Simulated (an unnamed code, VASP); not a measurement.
One calculation of SiC, two programs

File POSCAR:

```
SiC
1.0
    3.1230000000      0.0000000000      0.0000000000
   -1.5615000000      2.7045973360      0.0000000000
    0.0000000000      0.0000000000     28.0000000000
C Si
1 1
Direct
    0.3333333333      0.6666666667      0.5000000000
    0.6666666667      0.3333333333      0.5000000000
```

File INCAR.step1:

```
PREC = Accurate
ENCUT = 520
ISMEAR = 0
SIGMA = 0.02
LREAL = F
LASPH = T
NELM = 60
LDIPOL = T
IDIPOL = 3
DIPOL = 0.5 0.5 0.500
NBANDS = 11
GGA = PE
ALGO = Normal
EDIFF = 1E-4
LWAVE = T
LCHARG = F
```

File INCAR.step2:

```
PREC = Accurate
ENCUT = 520
EDIFF = 1E-6
ISMEAR = 0
SIGMA = 0.02
LREAL = F
LASPH = T
NELM = 60
ALGO = Normal
ISIF = 2
LWAVE = F
LCHARG = F
LDIPOL = T
IDIPOL = 3
DIPOL = 0.5 0.5 0.500
METAGGA = R2SCAN
LMIXTAU = T
NBANDS = 11
ISTART = 1
```

The input KPOINTS:

```
Automatic mesh
0
Gamma
  9 9 1
```

Input for the unnamed code:

```yaml
crystal:
  lattice:
    - [3.123, 0.0, 0.0]
    - [-1.5615, 2.704597336, 0.0]
    - [0.0, 0.0, 28.0]
  atoms:
    - { symbol: C, position: [0.3333333333, 0.6666666667, 0.5] }
    - { symbol: Si, position: [0.6666666667, 0.3333333333, 0.5] }
  periodic: [true, true, false]
basis:
  ecutwfc: 500
kpoints:
  mp_grid: { grid: [9, 9, 1] }
hamiltonian:
  xc: r2scan
scf:
  occupations: { method: gaussian, width: 0.02 }
output:
  forces: true
  stress: true
  eigenvalues: true
```

Alike in both runs: task single point; functional r2SCAN; k mesh 9 × 9 × 1; occupations gaussian, width 0.02 eV; no spin polarisation.

|  | VASP | unnamed code |
| --- | --- | --- |
| version | VASP 6.6.1 | unnamed code |
| potentials or method | VASP PAW PBE potentials, release 64 (C, Si) | scalar-relativistic, plane waves, PAW |
| plane-wave cutoff (eV) | 520 | 500 |
| valence electrons in the cell | 8 | 8 |

```tsv
	VASP	unnamed code	unnamed code less VASP
gap on the k mesh at the Fermi level (eV)	2.75	2.76	+0.014
least direct gap on the mesh (eV)	2.75	2.76	+0.014
```

The functional is the same, so the differences come from potentials, cutoffs and numerics.

Caveats: the PAW data sets were made with another functional, which shifts forces and pressure a little (VASP). r2SCAN opens gaps a little over a GGA but as a rule still falls short of measured ones.

Run times:

|  | unnamed code | VASP |
| --- | --- | --- |
| wall time | 9.1 s | not given |
| run on | 1 thread | 1 core |
| processor | Arm Neoverse V1 | Intel Xeon 6975P-C (Granite Rapids) |
| launch command | `dft run input.yaml --threads 1 --pin off --max-ram 3072MiB --backend cpu --events-out ev --progress --plain --runs-dir out` | `mpirun -np 1 vasp_std > vasp.out` |

Each time is that of a single run on a host shared with other jobs, which can slow it. A run may also have computed things that aren't shown. The unnamed code was a development build. These times show the scale of the cost.
